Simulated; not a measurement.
# C3N4: the band gap up the ladder of functionals

An exercise on one series of results from a longer session: the logs are not shown, and one member is left open.

The runs shown are made with an electronic-structure code. PAW datasets, plane waves. (Calculated; spin-unpolarised; the phase may be known or hypothetical.)

## The structure to begin with

The cell was relaxed beforehand with r2SCAN.

It is hexagonal, P6_3/m (No. 176); a = 6.415 Å, c = 2.411 Å in the conventional setting, 6.14 Å³ an atom. Around C lie 4 N at 1.45–1.46 Å; around N lie 3 C at 1.46 Å; around N lie 3 C at 1.45 Å.

Coordinates:

```cif
data_structure
_symmetry_space_group_name_H-M 'P6_3/m'
_symmetry_Int_Tables_number 176
_cell_length_a 6.4153
_cell_length_b 6.4153
_cell_length_c 2.4113
_cell_angle_alpha 90.000
_cell_angle_beta 90.000
_cell_angle_gamma 120.000
_cell_volume 85.94
loop_
_atom_site_label
_atom_site_type_symbol
_atom_site_symmetry_multiplicity
_atom_site_Wyckoff_symbol
_atom_site_fract_x
_atom_site_fract_y
_atom_site_fract_z
_atom_site_occupancy
C1 C 6 h 0.22678 0.82157 0.75000 1
N1 N 2 d 0.33333 0.66667 0.75000 1
N2 N 6 h 0.96661 0.67000 0.75000 1
```

Set-up of the first run:

Input file input.yaml:

```yaml
crystal:
  lattice:
    - [6.4152791918, 0.0, 0.0]
    - [-3.2076395959, 5.5557947525, 0.0]
    - [0.0, 0.0, 2.4113304554]
  atoms:
    - { symbol: C, position: [0.226776432, 0.8215725187, 0.75] }
    - { symbol: C, position: [0.4052039133, 0.226776432, 0.25] }
    - { symbol: C, position: [0.8215725187, 0.5947960867, 0.25] }
    - { symbol: C, position: [0.1784274813, 0.4052039133, 0.75] }
    - { symbol: C, position: [0.5947960867, 0.773223568, 0.75] }
    - { symbol: C, position: [0.773223568, 0.1784274813, 0.25] }
    - { symbol: "N", position: [0.3333333333, 0.6666666667, 0.75] }
    - { symbol: "N", position: [0.6666666667, 0.3333333333, 0.25] }
    - { symbol: "N", position: [0.9666060427, 0.6700003506, 0.75] }
    - { symbol: "N", position: [0.2966056921, 0.9666060427, 0.25] }
    - { symbol: "N", position: [0.6700003506, 0.7033943079, 0.25] }
    - { symbol: "N", position: [0.3299996494, 0.2966056921, 0.75] }
    - { symbol: "N", position: [0.0333939573, 0.3299996494, 0.25] }
    - { symbol: "N", position: [0.7033943079, 0.0333939573, 0.75] }
kpoints:
  mp_grid: { grid: [6, 6, 10] }
  band_path:
    path:
      - [[0.0, 0.0, 0.0], [0.5, 3.065050366658e-18, -7.642070022123e-20], [0.3333333333333, 0.3333333333333, -1.528414004425e-19], [0.0, 0.0, 0.0], [1.660501670353e-50, -6.610272556765e-35, 0.5], [0.5, 2.659244316046e-18, 0.5], [0.3333333333333, 0.3333333333333, 0.5], [1.660501670353e-50, -6.610272556765e-35, 0.5]]
      - [[0.5, 2.659244316046e-18, 0.5], [0.5, 3.065050366658e-18, -7.642070022123e-20]]
      - [[0.3333333333333, 0.3333333333333, 0.5], [0.3333333333333, 0.3333333333333, -1.528414004425e-19]]
    npoints: 10
hamiltonian:
  xc: pbe
scf:
  occupations: { method: fermi_dirac, width: 0.02 }
  n_extra_bands: 7
output:
  forces: true
  stress: true
  eigenvalues: true
```

Steps of the session up to this table: Band structure with PBE; Single point with r2SCAN; HSE06; PBE0 at the same geometry.

One of the session's tables, all rows but one given; the rest of the session is left out.

```
 level  gap (eV)
   PBE      3.25
r2SCAN      3.76
 HSE06         ?
  PBE0      5.65
```

Estimate the missing values for HSE06.

**Answer.** gap (eV): 4.87. In the column «gap (eV)» it lies between r2SCAN (3.76) and PBE0 (5.65).

Meshes: PBE 6×6×10, r2SCAN 6×6×10, HSE06 6×6×6, PBE0 6×6×6

PBE gives the least gap, 3.25 eV, and PBE0 the largest, 5.65 eV. Against HSE06, PBE is short by 1.62 eV, at 67 % of it, and r2SCAN 77 %. PBE0 lies 0.78 eV above HSE06, which differs from it by screening the long-range exchange.

To keep in mind: Warnings in the runs' records: stress exchange threshold loose, stress scf threshold loose.

Wall time of the runs with 14 atoms in the input: r2SCAN single point, 7 s; PBE band structure, 8.3 s; PBE0 single point, 1.7 min; HSE06 single point, 2.1 min. They ran on one NVIDIA H100 GPU, with 2 threads of AMD EPYC 7R13 (Zen 3). This isn't a like-for-like benchmark. The hosts were shared, and the program was a development build.
